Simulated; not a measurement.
The cell below belongs to a search over invented structures; it isn't taken from experiment.

Input and command of a plane-wave DFT calculation:

```yaml
crystal:
  lattice:
    - [1.8641765387, 1.0762828264, 5.1711576487]
    - [-1.8641765387, 1.0762828264, 5.1711576487]
    - [0.0, -2.1525656529, 5.1711576487]
  atoms:
    - { symbol: Zn, position: [0.5, 0.5, 0.5] }
    - { symbol: Se, position: [0.2603043704, 0.2603043704, 0.2603043704] }
    - { symbol: Se, position: [0.7396956296, 0.7396956296, 0.7396956296] }
basis:
  ecutwfc: 420
kpoints:
  mp_grid: { grid: [12, 12, 12] }
hamiltonian:
  xc: pbe
scf:
  occupations: { method: gaussian, width: 0.1 }
output:
  forces: true
  stress: true
  eigenvalues: true
relax:
  adjacent_minimum: "off"
  f_tol: 0.01
  max_steps: 80
  cell: { stress_tol: 0.05 }
```

```bash
dft run input.yaml --threads 1 --pin off --max-ram 2560MiB --backend cpu --events-out ev --progress --plain --runs-dir out
```

Processor: Intel(R) Xeon(R) Processor @ 2.70GHz, 1 thread, on a host shared with other jobs.

Problem. How long does it run, and how much memory does it take?

Solution. About 67 s, peak memory 0.56 GiB. It solves 27 bands at 189 k points (after reduction by symmetry) with about 1235 plane waves (on the last cell), in 23 SCF iterations over 4 ionic steps.
